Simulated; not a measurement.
Consider a crystal of As2Se3 in space group I2_13 (No. 199), with As on 8a; Se on 12b. Recipe of this trial structure of As2Se3: 3-connected net, bridging atoms on its edges, bridges bent.

Method: DFT PBE, scalar-relativistic, plane waves, PAW. Cutoff 420 eV, Γ-centred mesh, Gaussian smearing, no spin polarisation.

Energies over the elements count from the elements' standard structures at the same level, with no fitted energy shifts.

Problem. Predict the relaxed structure.

Solution.

Space group I2_13 (No. 199). a = 10.176 Å, b = 10.176 Å, c = 10.176 Å, α = 90.00°, β = 90.00°, γ = 90.00°
```
atom  site  symmetry       x       y       z
  As    8a       .3.  0.3538  0.3538  0.3538
  Se   12b       2..  0.0000  0.7500  0.0122
```

Around As lie 3 Se at 2.43 Å; around Se lie 2 As at 2.43 Å. Another local minimum with the same sites may exist.

Problem. And its energy and gap?

Solution. The energy over the elements is −0.079 eV/atom and the gap on the 4×4×4 mesh of the 10-atom cell is 1.89 eV. Whether it is stable depends on the other phases of the system, which aren't compared here.

The last run used Gaussian smearing of 0.02 eV. Kohn–Sham gaps at this level usually fall short of measured ones. The reference forms of As and Se are held partly by dispersion forces, which this level lacks. A structure relaxed within its symmetry needn't be a true minimum.

Wall-clock times with 10 atoms in the input, where recorded: PBE single point, 12 s; PBE cell relaxation (3 runs), 89 s to 2.6 min each. They ran on one thread of Arm Neoverse V1. Launch command: `dft run input.yaml --threads 1 --pin off --max-ram 2560MiB --backend cpu --events-out ev --progress --plain --runs-dir out`. This isn't a like-for-like benchmark. The hosts were shared with other jobs. The program was a development build.
